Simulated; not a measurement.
A single layer of SnGeH2 after relaxation (a trial structure of the chair type):

```
CELL_PARAMETERS angstrom
4.36552 0.00000 0.00000
-2.18276 3.78065 0.00000
0.00000 0.00000 32.00000
ATOMIC_POSITIONS crystal
Ge 0.33333 0.66667 0.51222
Sn 0.66667 0.33333 0.48764
H 0.33333 0.66667 0.56074
H 0.66667 0.33333 0.43346
```

Computed with DFT PBE+D3(BJ), scalar-relativistic, plane waves, PAW. Settings: cutoff 420 eV, Γ-centred mesh 9×9×1 on the computed 4-atom cell, Gaussian smearing of 0.02 eV; no spin polarisation. No periodic images along c.

```yaml
Band_gap_on_the_sampled_k_points: 0.71 eV
Least_direct_gap: 0.71 eV (the gap is direct)
Ionisation_potential_from_the_Kohn-Sham_band_edge: 4.84 eV (top face), 5.02 eV (bottom face)
Electron_affinity_from_the_Kohn-Sham_band_edge: 4.13 eV (top face), 4.31 eV (bottom face)
Bader_charges_e: Ge1 0.05, Sn2 0.57, H3 -0.30, H4 -0.32
```

Path Γ–M–K–Γ, 16 steps a segment; levels in eV from the Fermi level, bands counted among those of the PAW valence electrons:

```csv
k (1/Å),point,band 13,band 14,band 15,band 16,band 17,band 18
0.000,Γ,-2.68,-0.35,-0.35,0.35,3.33,3.46
0.052,,-2.68,-0.56,-0.37,0.55,3.34,3.44
0.104,,-2.69,-0.93,-0.43,0.90,3.32,3.41
0.156,,-2.69,-1.31,-0.52,1.24,3.27,3.43
0.208,,-2.71,-1.70,-0.64,1.52,3.27,3.49
0.260,,-2.72,-2.06,-0.76,1.69,3.34,3.56
0.312,,-2.76,-2.37,-0.90,1.75,3.46,3.67
0.363,,-2.85,-2.60,-1.03,1.73,3.55,3.80
0.415,,-3.03,-2.70,-1.16,1.69,3.61,3.89
0.467,,-3.22,-2.75,-1.28,1.62,3.63,3.94
0.519,,-3.38,-2.79,-1.39,1.57,3.60,3.96
0.571,,-3.50,-2.82,-1.48,1.52,3.54,3.98
0.623,,-3.58,-2.85,-1.56,1.48,3.46,4.00
0.675,,-3.64,-2.89,-1.62,1.45,3.39,4.01
0.727,,-3.67,-2.91,-1.67,1.43,3.33,4.02
0.779,,-3.68,-2.93,-1.69,1.42,3.29,4.02
0.831,M,-3.69,-2.93,-1.70,1.41,3.27,4.02
0.861,,-3.68,-2.93,-1.72,1.44,3.27,4.03
0.891,,-3.68,-2.94,-1.78,1.53,3.28,4.03
0.921,,-3.67,-2.94,-1.87,1.67,3.29,4.04
0.951,,-3.66,-2.94,-1.98,1.85,3.31,4.06
0.981,,-3.64,-2.95,-2.11,2.06,3.33,4.08
1.011,,-3.62,-2.96,-2.24,2.29,3.36,4.10
1.041,,-3.60,-2.97,-2.37,2.54,3.39,4.13
1.071,,-3.58,-2.98,-2.50,2.80,3.43,4.18
1.101,,-3.55,-2.99,-2.62,3.05,3.47,4.24
1.131,,-3.52,-3.01,-2.73,3.28,3.52,4.31
1.161,,-3.49,-3.03,-2.83,3.45,3.58,4.22
1.191,,-3.45,-3.06,-2.90,3.56,3.66,4.12
1.221,,-3.42,-3.09,-2.95,3.63,3.74,4.03
1.251,,-3.39,-3.13,-2.98,3.69,3.79,3.94
1.281,,-3.38,-3.16,-3.00,3.74,3.81,3.87
1.311,K,-3.37,-3.17,-3.00,3.78,3.82,3.83
1.371,,-3.38,-3.15,-2.98,3.71,3.81,3.91
1.431,,-3.41,-3.12,-2.89,3.65,3.76,3.98
1.491,,-3.42,-3.08,-2.76,3.61,3.69,3.98
1.551,,-3.43,-3.03,-2.60,3.55,3.64,3.89
1.611,,-3.41,-2.97,-2.42,3.46,3.56,3.79
1.671,,-3.37,-2.91,-2.20,3.31,3.42,3.77
1.730,,-3.28,-2.85,-1.97,3.09,3.31,3.77
1.790,,-3.14,-2.79,-1.73,2.85,3.22,3.75
1.851,,-2.95,-2.73,-1.48,2.61,3.16,3.70
1.910,,-2.80,-2.57,-1.22,2.35,3.12,3.64
1.970,,-2.74,-2.27,-0.99,2.08,3.12,3.57
2.030,,-2.71,-1.90,-0.77,1.77,3.15,3.50
2.090,,-2.70,-1.49,-0.60,1.42,3.22,3.44
2.150,,-2.69,-1.04,-0.46,1.01,3.30,3.41
2.210,,-2.68,-0.61,-0.38,0.60,3.34,3.43
2.270,Γ,-2.68,-0.35,-0.35,0.35,3.33,3.46
```

Run time: the PBE+D3(BJ) single point behind this (4 atoms in its input) needed 2.2 min (wall time) on one thread (processor not recorded). The program was a development build.
